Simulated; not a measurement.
## A strain series on AlAs (wurtzite): isotropic on every length

Wurtzite AlAs, relaxed with r2SCAN in a PAW code, then strained (isotropic on every length; changes of length per length, axes as in the cell below) with the atoms relaxed again within the symmetry that is left. It is hexagonal, P6_3mc (No. 186); conventional cell a = 4.007 Å, c = 6.584 Å, 22.89 Å³ an atom. Al is surrounded by 4 As at 2.46–2.47 Å; As is surrounded by 4 Al at 2.46–2.47 Å. The cell comes from a prototype generator: it can be a known phase or a hypothetical one. Spin polarisation is off.

```
Al As
1.0
     4.00698    0.00000    0.00000
    -2.00349    3.47015    0.00000
     0.00000    0.00000    6.58414
Al As
2 2
Direct
  0.33333 0.66667 0.00026
  0.66667 0.33333 0.50026
  0.33333 0.66667 0.37474
  0.66667 0.33333 0.87474
```

Gaps are the least over each mesh (r2SCAN 12×12×4 when unstrained) and the special points, which keep their unstrained names; stress is the change from the unstrained cell, compression positive.

```csv
strain (%),"gap, r2SCAN (eV)","edges, r2SCAN","mean stress, r2SCAN (GPa)","energy rise, r2SCAN (meV/atom)"
-5.0,2.036,Γ → M,+16.04,143.2
-1.5,2.113,Γ → M,+3.78,11.5
0.0,2.132,Γ → M,0.00,0.0
+4.0,1.676,Γ,-6.93,68.7
```

Problem. Estimate the row for a strain of -1.0 %.

Solution.
```csv
strain (%),"gap, r2SCAN (eV)","edges, r2SCAN","mean stress, r2SCAN (GPa)","energy rise, r2SCAN (meV/atom)"
-1.0,2.120,Γ → M,+2.43,5.0
```

With r2SCAN the edges change from Γ → M (indirect) to Γ (direct) between 0.0 and +4.0 %.

Spin-orbit coupling is left out.

Timing: 5 timed runs behind this (r2SCAN single point; inputs of 4 atoms) took 7 to 18 s of wall time each (median 16 s), on 2 to 4 threads of Arm Neoverse V1 (where recorded). Some hosts were shared, and the program was a development build.
